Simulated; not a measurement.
# Bi2Se3 (P-3m1) at 4 levels of theory

One geometry, relaxed with PBE; plane waves with PAW potentials, scalar-relativistic unless the row names spin-orbit coupling. No spin polarisation but for the spin–orbit row. Gaps are the least over mesh and band path; pressure is positive in compression, and isn't given for hybrids.

```cif
data_structure
_symmetry_space_group_name_H-M 'P-3m1'
_symmetry_Int_Tables_number 164
_cell_length_a 4.1849
_cell_length_b 4.1849
_cell_length_c 10.6859
_cell_angle_alpha 90.000
_cell_angle_beta 90.000
_cell_angle_gamma 120.000
_cell_volume 162.08
loop_
_atom_site_label
_atom_site_type_symbol
_atom_site_symmetry_multiplicity
_atom_site_Wyckoff_symbol
_atom_site_fract_x
_atom_site_fract_y
_atom_site_fract_z
_atom_site_occupancy
Bi1 Bi 2 d 0.66667 0.33333 0.81748 1
Se1 Se 2 d 0.66667 0.33333 0.32909 1
Se2 Se 1 a 0.00000 0.00000 0.00000 1
```

```csv
level,cutoff (eV),k mesh,gap (eV),pressure (GPa)
PBE,420,6×6×4,0.78,0.0
r2SCAN,500,6×6×4,1.08,-1.2
HSE06,420,6×6×2,1.31,-
PBE with spin-orbit coupling,420,6×6×4,0.30,0.4
```

Spin-orbit coupling matters for the bands of heavy elements and enters only rows that name it. The cell holds layers, chains or molecules and no dispersion correction was added, so their binding is poorly described.

The structure comes from a generated guess; another structure or a mixture of phases may lie lower.

Wall time of the runs with 5 atoms in the input, where recorded: PBE cell relaxation (2 runs), 42 s to 1.8 min each; PBE single point, 88 s; r2SCAN single point, 2.2 min; PBE single point with spin-orbit coupling, 6.5 min; HSE06 single point, 32 min. They ran on one thread of Arm Neoverse V1. The times give a sense of scale, and aren't a controlled comparison. The hosts were shared with other jobs. The program was a development build.
